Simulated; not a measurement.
# NaFeAs: the cost of one run

Program: an electronic-structure code. Level of theory: DFT PBEsol, scalar-relativistic, plane waves, PAW. These are calculated values, not measurements.

## 1. The structure to begin with

Symmetry: P4/nmm, No. 129, tetragonal system. Conventional cell: a = 3.860 Å, b = 3.860 Å, c = 6.862 Å, α = 90.00°, β = 90.00°, γ = 90.00°. Na (site symmetry 4mm) has 5 As at 2.95 to 3.21 Å and 4 Fe at 3.07 Å as nearest neighbours. Fe (site symmetry -4m2) is surrounded by 4 As at 2.31 Å. As (site symmetry 4mm) is surrounded by 4 Fe at 2.31 Å and 5 Na at 2.95 to 3.21 Å.

As a file:

```xyz
6
Lattice="3.8602 0.0000 0.0000 0.0000 3.8602 0.0000 0.0000 0.0000 6.8619" Properties=species:S:1:pos:R:3 pbc="T T T"
Na    0.0000    1.9301    2.3860
Na    1.9301    0.0000    4.4759
Fe    0.0000    0.0000    0.0000
Fe    1.9301    1.9301    0.0000
As    1.9301    0.0000    1.2689
As    0.0000    1.9301    5.5930
```

It goes back to an entry of the Materials Project.

This cell was relaxed beforehand with the same method: volume 17.04 Å³/atom, gap on the mesh none (metal).

## 2. The bulk in the cell of the plane

Contents of input.yaml:

```yaml
crystal:
  lattice:
    - [3.8602317796, 0.0, 0.0]
    - [0.0, 3.8602317796, 0.0]
    - [0.0, 0.0, 6.8618879761]
  atoms:
    - { symbol: Na, position: [0.0, 0.5, 0.347710785] }
    - { symbol: Na, position: [0.5, 0.0, 0.652289215] }
    - { symbol: Fe, position: [0.0, 0.0, 0.0] }
    - { symbol: Fe, position: [0.5, 0.5, 0.0] }
    - { symbol: As, position: [0.5, 0.0, 0.1849225462] }
    - { symbol: As, position: [0.0, 0.5, 0.8150774538] }
basis:
  ecutwfc: 420
kpoints:
  mp_grid: { grid: [9, 9, 5] }
hamiltonian:
  xc: pbesol
scf:
  occupations: { method: gaussian, width: 0.1 }
output:
  forces: true
  stress: true
  eigenvalues: true
```

Started as:

```sh
> dft run input.yaml --threads 2 --pin off --max-ram 5120MiB --backend cpu --events-out ev --progress --plain --runs-dir out
```

What time and memory should one allow on 2 threads of Intel Xeon at 2.50GHz (Skylake/Cascade Lake), shared host?

About 12 s, with a peak of 0.51 GiB.
